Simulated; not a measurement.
## One structure, 3 elements: KH3, RbH3, CsH3

Plane-wave DFT with scalar-relativistic PAW potentials, cutoff 420 eV, Γ-centred meshes chosen by cell and gap, Gaussian smearing with energies taken to zero width. Every cell was relaxed (cell and atoms) in a run of its own, within the symmetry of its start. Functional: PBE.

All members share space group Pm-3n and the same sites; only the element on one set of sites changes (K, Rb, Cs). Members needn't be the stable form of their composition. Energies over the elements, where given, are against the elements' standard states in the same functional (H₂, N₂, O₂ and halogens uncorrected, Hg as a solid). The first member:

Space group Pm-3n (No. 223). a = 4.726 Å, b = 4.726 Å, c = 4.726 Å, α = 90.00°, β = 90.00°, γ = 90.00°
```tsv
atom	site	symmetry	x	y	z
K	2a	m-3.	0.0000	0.0000	0.0000
H	6c	-4m.2	0.0000	0.5000	0.2500
```

```tsv
compound	V (Å³/atom)	a (Å)	energy over elements (eV/atom)
KH3	13.19	4.726	0.964
CsH3	20.00	5.428	1.105
```

Task: Predict the member with Rb.

Result: V (Å³/atom) 16.11, a (Å) 5.052, energy over elements (eV/atom) 1.045. Interpolating linearly in period between K and Cs would give 16.59 Å³/atom (3.0 % too large), with 1.035 eV/atom over the elements. Over the whole series the volume grows at each step down the group; all are metallic on the mesh; none is bound against its elements in this structure, and K comes closest.

Spin-orbit coupling is left out, which matters for the bands of heavy elements.

Time and hardware: 7 timed runs behind this took 4.1 to 29 s of wall time each (median 4.6 s), on one thread of various AMD EPYC, Arm Neoverse and Intel Xeon processors (where recorded). Launch command of the longest: `dft run input.yaml --threads 1 --pin off --max-ram 2560MiB --backend cpu --events-out ev --progress --plain --runs-dir out`. Some hosts were shared with other jobs. The program was a development build.
